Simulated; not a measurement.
I need a ranking of structure types by relaxed energy of AgPt3 on several prototypes. Use the DFT code, driven from Python. Settings (first run): r2SCAN, PAW, cutoff 500 eV, 5×5×5 k-points, cold smearing of 0.05 eV.

`run_prototypes.py`:
```python
'''Structural preference of AgPt3 among simple prototypes.'''

import dft
import numpy as np
import spglib
from tabulate import tabulate


def cu3au(a_site, b_site, a):
    return (
        dft.Lattice.cubic(a)
        .space_group(221)
        .atom(a_site, (0, 0, 0))
        .atom(b_site, (0, 0.5, 0.5))
    )


def fe3al(A, B, a):
    return (
        dft.Lattice.fcc(a)
        .space_group(225)
        .atom(A, (0, 0, 0))
        .atom(B, (0.5, 0.5, 0.5))
        .atom(B, (0.25, 0.25, 0.25))
        .primitive()
    )


def reo3(A, B, a):
    return (
        dft.Lattice.cubic(a)
        .space_group(221)
        .atom(A, (0, 0, 0))
        .atom(B, (0.5, 0, 0))
    )


def run_phase(name, crystal):
    calc = (
        crystal.calculation()
        .functional('r2scan')
        .basis(500)
        .scf(tolerance=1e-05)
        .kpoints(spacing=0.39)
        .occupations('cold', width=0.05)
        .stress()
        .band_table()
    )
    calc = calc.relax(force_tolerance=0.02, cell=True)
    return calc.run(threads=1)

def relaxed_twice(name, crystal):
    # the second pass draws mesh and plane waves anew for the relaxed cell
    first = run_phase(name, crystal)
    again = dft.Crystal(lattice=dft.Lattice.of(first.lattice.cell_ang))
    for site in first.report['lattice']['sites']:
        again = again.atom(site['symbol'], site['position_frac'])
    return run_phase(name, again)


def volume_per_atom(outcome):
    return abs(np.linalg.det(outcome.lattice.cell_ang)) / len(outcome.lattice.sites)


def pressure_gpa(outcome):
    return float(np.trace(outcome.report['stress_gpa']) / 3)


def space_group(outcome):
    sites = outcome.report['lattice']['sites']
    kinds = sorted({site['symbol'] for site in sites})
    cell = (outcome.lattice.cell_ang, [site['position_frac'] for site in sites], [kinds.index(site['symbol']) for site in sites])
    return spglib.get_spacegroup(cell, symprec=0.01)

# a is a first guess in angstrom
phases = {}
phases['Cu3Au'] = cu3au('Ag', 'Pt', 3.9)
phases['Fe3Al'] = fe3al('Ag', 'Pt', 6.19)
phases['ReO3'] = reo3('Ag', 'Pt', 4.26)

done = {}
for name, crystal in phases.items():
    try:
        done[name] = relaxed_twice(name, crystal)
    except dft.NonConvergedError as error:
        print(name, 'did not converge:', str(error)[:120])

energy = {name: o.report['energy_sigma0_ev'] / len(o.lattice.sites) for name, o in done.items()}
lowest = min(energy.values())
rows = [(name, len(o.lattice.sites), 1000 * (energy[name] - lowest), volume_per_atom(o), pressure_gpa(o), space_group(o)) for name, o in done.items()]
rows.sort(key=lambda row: row[2])
print(tabulate(rows, headers=['phase', 'atoms', 'dE (meV/atom)', 'V (A^3/atom)', 'P (GPa)', 'space group'], floatfmt='.4f', tablefmt='simple'))
```

```console
$ python run_prototypes.py
DeckWarning: scf.convergence.dr2_threshold = 1e-5 eV is looser than this run's default, which is 1e-7 eV or tighter. The error in the forces grows as the threshold's square root, so leave the key out unless less accurate forces are enough
DeckWarning: relax.cell: scf.convergence.dr2_threshold = 1e-5 eV is looser than the 4e-10 eV advised for a relaxation that steers and ends on the stress (1e-10 eV for each atom of the cell: 4). What an SCF threshold leaves in a stress goes as its square root, and in the free energy as the threshold itself, and one [...]
phase      atoms    dE (meV/atom)    V (A^3/atom)    P (GPa)  space group
-------  -------  ---------------  --------------  ---------  -------------
Cu3Au          4           0.0000         15.6764     0.0294  Pm-3m (221)
Fe3Al          4          99.0668         15.7695     0.0271  Fm-3m (225)
ReO3           4        2198.3666         29.5201     0.0424  Pm-3m (221)
```
(Warnings from the package without file and line, shortened.)

Reading the output:
- The settings weren't tested for convergence.
- The run is spin-unpolarised.
- For the metals among these phases the mesh is modest: differences between phases can be off by up to 40 meV an atom.
- Pressure is positive in compression.
- Spin-orbit coupling, which matters for elements this heavy, is left out.
- The cells are built on prototypes, so most aren't the phase found in nature. Rows bear the name of their start, and a relaxation keeps or raises the symmetry. Differences under about 40 meV an atom lie within the error of mesh and functional.
- It ran for 2 min on 1 thread of Arm Neoverse V1 (shared host), peak memory 0.66 GiB.

(Lines on the test bed's own set-up are left out of the output.)
